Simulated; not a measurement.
Runs of the program on CuO. Symmetry: P4/nmm, No. 129, tetragonal system. The conventional cell has a = 3.175 Å, b = 3.175 Å, c = 4.650 Å, α = 90.00°, β = 90.00°, γ = 90.00°. Cu (site symmetry -4m2) is surrounded by 4 O at 2.02 Å and 4 Cu at 2.25 Å. O (site symmetry 4mm) is surrounded by 4 Cu at 2.02 Å. The cell was built by a generator and needn't be a form met in nature.

```csv
task,level,potentials or basis,cell,k mesh,cutoff (eV),smearing,basis error allowed,mesh quality,gap on the mesh (eV),pressure (GPa),relaxed volume (Å³/atom),largest force (eV/Å)
single point,PBE,"all-electron LAPW, scalar-relativistic",as given,5 × 5 × 4,379,fermi-dirac 0.03 eV,0.002 eV/atom,coarse,none,16.8,-,0.90
electric field gradients,PBE,all-electron PAW datasets made for the crystal,as given,8 × 8 × 6,440,fermi-dirac 0.05 eV,-,not flagged,none,16.8,-,0.90
relaxation of cell and atoms,LDA,"all-electron LAPW, scalar-relativistic",relaxed,6 × 6 × 5,-,fermi-dirac 0.05 eV,0.002 eV/atom,coarse,none,0.0,(a),-
relaxation of cell and atoms,PBEsol,"all-electron LAPW, scalar-relativistic",relaxed,6 × 6 × 5,-,fermi-dirac 0.05 eV,0.002 eV/atom,coarse,none,0.0,12.17,-
density of states,PBE,all-electron PAW datasets made for the crystal,as given,8 × 8 × 6,440,fermi-dirac 0.05 eV,-,not flagged,none,16.8,-,0.90
```

Alike in all rows: no spin polarisation.

Task: Estimate the missing entries.

Result: (a) 11.19.

Caveats: some runs use coarse meshes; the run has no spin polarisation; semilocal functionals often make such compounds metallic where correlation or magnetic order opens a gap, which also shifts bond lengths; the k mesh is thin for a metal, which can move the energy by tens of meV per atom (some runs); so large a pressure means that the cell lies far from this level's equilibrium, or that cutoff or potentials fall short (some runs); the program warned that the printed levels may be off, so bands, gaps and densities of states are rough (some runs); the density of states is complete only up to the lowest level of the last band computed (some runs).

A gap of «none» marks a metal or a gap under the smearing width.

The runs don't all hold the same shells in valence.

Run times: 5 timed runs behind this (inputs of 4 atoms) needed 15 s to 3.4 min of wall time each (median 32 s), on 2 threads of Arm Neoverse V1 or Intel Xeon at 2.5 GHz (Skylake/Cascade Lake). Among them: PBE single point, 15 s; LDA cell relaxation, 3 min; PBEsol cell relaxation, 3.4 min. Launch command: `dft run input.yaml --threads 2 --pin off --max-ram 6144MiB --backend cpu --events-out ev --progress --plain --runs-dir out`. This isn't a like-for-like benchmark. The hosts were shared, and the program was a development build.
